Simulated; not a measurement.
# CdO: how the settings move a single-point run

How sensitive is a single-point run of CdO to its settings? A reference run comes first, then four runs with altered input. The cell is built on a prototype (CsCl type) and needn't be the phase found in nature.

Method: reference: DFT, HSE06, plane waves, PAW.

2 further runs of the same task are left out: 2 that didn't finish.

## 1. Starting point

The structure is cubic, space group Pm-3m (No. 221). Conventional cell: a = 2.889 Å, b = 2.889 Å, c = 2.889 Å, α = 90.00°, β = 90.00°, γ = 90.00°. Around Cd (site symmetry m-3m) lie 8 O at 2.50 Å. O (site symmetry m-3m) is surrounded by 8 Cd at 2.50 Å.

Coordinates:

```
CELL_PARAMETERS angstrom
2.88857 0.00000 0.00000
0.00000 2.88857 0.00000
0.00000 0.00000 2.88857
ATOMIC_POSITIONS crystal
Cd 0.00000 0.00000 0.00000
O 0.50000 0.50000 0.50000
```

## 2. The reference run

Input file input.yaml:

```yaml
crystal:
  lattice:
    - [2.8885738766, 0.0, 0.0]
    - [0.0, 2.8885738766, 0.0]
    - [0.0, 0.0, 2.8885738766]
  atoms:
    - { symbol: Cd, position: [0.0, 0.0, 0.0] }
    - { symbol: O, position: [0.5, 0.5, 0.5] }
kpoints:
  mp_grid: { grid: [4, 4, 4] }
hamiltonian:
  xc: hse06
scf:
  occupations: { method: fermi_dirac, width: 0.02 }
  n_extra_bands: 4
output:
  forces: true
  stress: true
  eigenvalues: true
```

Launch:

```bash
> dft run input.yaml --threads 4 --pin off --max-ram 3686MiB --backend cpu --events-out ev --progress --plain --runs-dir out
```

## 3. Variant: exchange pbe, correlation pbe, coeff 0.5, omega 0.2078

Changes to input.yaml since step 2:

```diff
@@ -11,3 +11,6 @@
 hamiltonian:
-  xc: hse06
+  xc:
+    exchange: pbe
+    correlation: pbe
+    exx: { coeff: 0.5, omega: 0.2078 }
 scf:
```

## 4. Variant: exchange pbe, correlation pbe, coeff 0.4, omega 0.2078

Changes to input.yaml since step 2:

```diff
@@ -11,3 +11,6 @@
 hamiltonian:
-  xc: hse06
+  xc:
+    exchange: pbe
+    correlation: pbe
+    exx: { coeff: 0.4, omega: 0.2078 }
 scf:
```

## 5. Changing settings: xc cam_b3lyp

Changes to input.yaml since step 2:

```diff
@@ -11,3 +11,3 @@
 hamiltonian:
-  xc: hse06
+  xc: cam_b3lyp
 scf:
```

## 6. Changed: preconditioner none

Changes to input.yaml since step 2:

```diff
@@ -15,2 +15,3 @@
   n_extra_bands: 4
+  mixing: { preconditioner: none }
 output:
```

**Question.** What will these runs give? Wanted: for each run, ending; energy change; pressure; gap; force.

The runs gave:

| run | ending | energy change | pressure (GPa) | gap (eV) | force (eV/Å) | cycles | time |
| --- | --- | --- | --- | --- | --- | --- | --- |
| reference | converged | 0 | 0.4 | 0.00 | 0.00 | 20 | 6.1 s |
| 1: exchange pbe, correlation pbe, coeff 0.5, omega 0.2078 | converged | not comparable | -6.3 | 1.20 | 0.00 | 25 | 6.9 s |
| 2: exchange pbe, correlation pbe, coeff 0.4, omega 0.2078 | converged | not comparable | -4.1 | 0.58 | 0.00 | 27 | 6.8 s |
| 3: xc cam_b3lyp | converged | not comparable | -0.7 | 2.60 | 0.00 | 32 | 8.5 s |
| 4: preconditioner none | converged | 0.0 meV/atom | 0.4 | 0.00 | 0.00 | 21 | 6.2 s |

Residual by cycle in the longest SCF loop of each run; runs are numbered as in the table. The quantity is the density residual dr2, in eV.

| cycle | reference | run 1 | run 2 | run 3 | run 4 |
| --- | --- | --- | --- | --- | --- |
| 1 | 0.0301 | 7.3e-5 | 8.1e-6 | 0.129 | 0.0011 |
| 2 | 0.00603 | 3.3e-6 | 3.8e-6 | 0.0114 | 5.4e-4 |
| 3 | 0.0034 | 2.9e-6 | 2.5e-6 | 1.0e-4 | 2.2e-5 |
| 4 | 0.00161 | 5.8e-6 | 1.2e-6 | 2.8e-6 | 1.3e-6 |
| 5 | 5.0e-7 | 1.1e-7 | 2.5e-6 | 1.5e-7 | 3.7e-8 |
| 6 | 1.3e-7 | 5.7e-8 | 1.3e-7 | 8.4e-9 | 1.8e-9 |
| 7 | 1.1e-8 | 1.6e-7 | 1.9e-8 | 3.0e-11 | 4.9e-11 |
| 8 | - | 1.9e-9 | 4.7e-8 | - | - |
| 9 | - | - | 3.2e-10 | - | - |

«preconditioner none» leaves the energy as it was.

Cost: 5 of the runs behind this (inputs of 2 atoms) took 6.1 to 8.5 s of wall time each (median 6.8 s), on 4 threads of Arm Neoverse N1. Among them: HSE06 single point, 6.1 s. The hosts were shared, so the times are rough. The program was a development build.
